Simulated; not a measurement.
Theory: DFT PBE, scalar-relativistic, plane waves, PAW. All cells share a 420 eV cutoff and Γ-centred k meshes spaced at most about 0.3 Å⁻¹ (about 0.25 or finer for metals, 2π included). No spin polarisation.

These are static total energies at zero pressure.

Compare these two cells of Zn3Se, each relaxed at this level.

A.

```cif
data_structure
_symmetry_space_group_name_H-M 'Pm-3n'
_symmetry_Int_Tables_number 223
_cell_length_a 5.2823
_cell_length_b 5.2823
_cell_length_c 5.2823
_cell_angle_alpha 90.000
_cell_angle_beta 90.000
_cell_angle_gamma 90.000
_cell_volume 147.39
loop_
_atom_site_label
_atom_site_type_symbol
_atom_site_symmetry_multiplicity
_atom_site_Wyckoff_symbol
_atom_site_fract_x
_atom_site_fract_y
_atom_site_fract_z
_atom_site_occupancy
Zn1 Zn 6 c 0.00000 0.50000 0.25000 1
Se1 Se 2 a 0.00000 0.00000 0.00000 1
```

B.

```cif
data_structure
_symmetry_space_group_name_H-M 'Pm-3m'
_symmetry_Int_Tables_number 221
_cell_length_a 4.1446
_cell_length_b 4.1446
_cell_length_c 4.1446
_cell_angle_alpha 90.000
_cell_angle_beta 90.000
_cell_angle_gamma 90.000
_cell_volume 71.19
loop_
_atom_site_label
_atom_site_type_symbol
_atom_site_symmetry_multiplicity
_atom_site_Wyckoff_symbol
_atom_site_fract_x
_atom_site_fract_y
_atom_site_fract_z
_atom_site_occupancy
Zn1 Zn 3 c 0.00000 0.50000 0.50000 1
Se1 Se 1 a 0.00000 0.00000 0.00000 1
```

Question: Which is lower in energy, and by how much?

Answer: B is lower, by 63 meV/atom. A has space group Pm-3n (No. 223), 18.4 Å³/atom and no gap on its mesh; B has Zn and Se ordered on fcc sites, space group Pm-3m (No. 221), 17.8 Å³/atom and no gap. Counting Zn atoms around Se (those within 1.25 times the shortest such distance or 1.15 times the sum of covalent radii; the shortest distance is added where it is long for a bond), A has Se 12 from 3.0 Å and B has Se 12 from 2.9 Å. The denser one is the lower, and pressure would at first widen the difference. Even the lower one lies +0.14 eV/atom against the reference forms of the elements (uncorrected), so neither is stable at this level. Both come from invented guesses. The lowest form computed isn't among them: it has space group Im-3m (No. 229), 19.9 Å³/atom and lies 10 meV/atom below the best shown.

Cells relaxed within their symmetry can be saddle points. Some candidate types were left out of the draw beforehand, so a known form may be missing.
